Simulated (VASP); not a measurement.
OsTe2: changing the functional

It takes space group Fm-3m (No. 225, cubic). Conventional cell: a = 6.711 Å, b = 6.711 Å, c = 6.711 Å, α = 90.00°, β = 90.00°, γ = 90.00°. Os (site symmetry m-3m) has 8 Te at 2.91 Å as nearest neighbours. Te (site symmetry -43m) has 4 Os at 2.91 Å as nearest neighbours.

The cell comes from a database or a generator and needn't be the stable form of this composition.

Kept alike: task band structure; k mesh 7 × 7 × 7; occupations fermi-dirac, width 0.05 eV; no spin polarisation. Program: VASP, PAW files Os, Te, 520 eV. The mesh is that of the run's cell of 3 atoms. No spin-orbit coupling.

| functional | pressure (GPa) |
| --- | --- |
| AM05 | -12.20 |
| BLYP | -0.55 |
| LDA | -13.45 |
| PBE | -7.84 |
| PBEsol | -11.82 |
| PW91 | -7.12 |
| RPBE | -6.09 |
| SCAN | -12.41 |
| TPSS | -8.76 |
| r2SCAN | -9.18 |
| revPBE | -6.59 |

Pressure is positive in compression; the values hold the error of the finite cutoff, so their zero can differ a little from the energy's minimum. For a metal such a mesh leaves the last digits unconverged. Runs of this series that gave no sound value for these columns are left out. Potentials were made for PBE (AM05, BLYP, PBE, PBEsol, PW91, RPBE, SCAN, TPSS, r2SCAN, revPBE); LDA (LDA).

Problem. What does the functional change here?

Solution. The pressure runs from -13.45 (LDA) to -0.55 GPa (BLYP). From PBE: AM05 -4.36; BLYP +7.29; LDA -5.61; PBEsol -3.98; PW91 +0.72; RPBE +1.75; SCAN -4.57; TPSS -0.92; r2SCAN -1.34; revPBE +1.25.

Cost: 11 timed runs behind this (inputs of 3 atoms) took 2.3 to 8.5 min of wall time each (median 2.8 min), on one MPI rank of AMD EPYC 7R13 (Zen 3). For example: BLYP band structure, 2.3 min; LDA band structure, 2.5 min; RPBE band structure, 2.7 min; PBEsol band structure, 3.1 min; r2SCAN band structure, 7.2 min; SCAN band structure, 8.5 min. The times give a sense of scale, and aren't a controlled comparison. The hosts were shared with other jobs.
